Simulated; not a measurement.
**Hf3N4: Coordination and ¹⁷⁹Hf quadrupole coupling**

Cell: a computed structure from the Materials Project (it need not be an observed phase) whose atoms were relaxed with PBE, the cell held.

```cif
data_Hf3N4
_symmetry_space_group_name_H-M 'Fd-3m:1'
_symmetry_Int_Tables_number 227
_cell_length_a 9.0170
_cell_length_b 9.0170
_cell_length_c 9.0170
_cell_angle_alpha 90.000
_cell_angle_beta 90.000
_cell_angle_gamma 90.000
loop_
_atom_site_label
_atom_site_type_symbol
_atom_site_symmetry_multiplicity
_atom_site_Wyckoff_symbol
_atom_site_fract_x
_atom_site_fract_y
_atom_site_fract_z
Hf1 Hf 16 d 0.3750 0.3750 0.6250
Hf3 Hf 8 a 0.7500 0.7500 0.2500
N N 32 e 0.6326 0.6326 0.8674
```

One atom of each set is listed; the run and its k-mesh use a cell of 14 atoms with edges of 6.38, 6.38, 6.38 Å.

Level of theory: DFT, r2SCAN, plane waves and PAW, scalar-relativistic, 500 eV cutoff, Γ-centred 6×6×6 k-points, Fermi–Dirac smearing 0.02 eV.

Q(¹⁷⁹Hf) = 3793 mb.

Problem. Rank these Hf sites by |C_Q|, smallest first.
A. Hf1: 6 N at 2.19 Å
B. Hf3: 4 N at 2.07 Å

Solution. B (0 MHz, η = –), A (645 MHz, η = 0.00).

An axis of threefold or higher order runs through Hf1, so V_zz lies along it and η is zero. Hf3 sits on a cubic site, where every gradient vanishes.

Without spin–orbit coupling the gradients at and beside Hf can be off by some per cent, at some sites by more.

Timing: the run behind this (14 atoms in its input) needed 31 s of wall time on one thread of Intel Xeon 6975P-C (Granite Rapids), with a peak memory of 1.1 GiB. Launch command: `dft run input.yaml --threads 1 --pin off --max-ram 2560MiB --backend cpu --events-out ev --progress --plain --runs-dir out`. The host was shared, so the time is rough. The program was a development build.
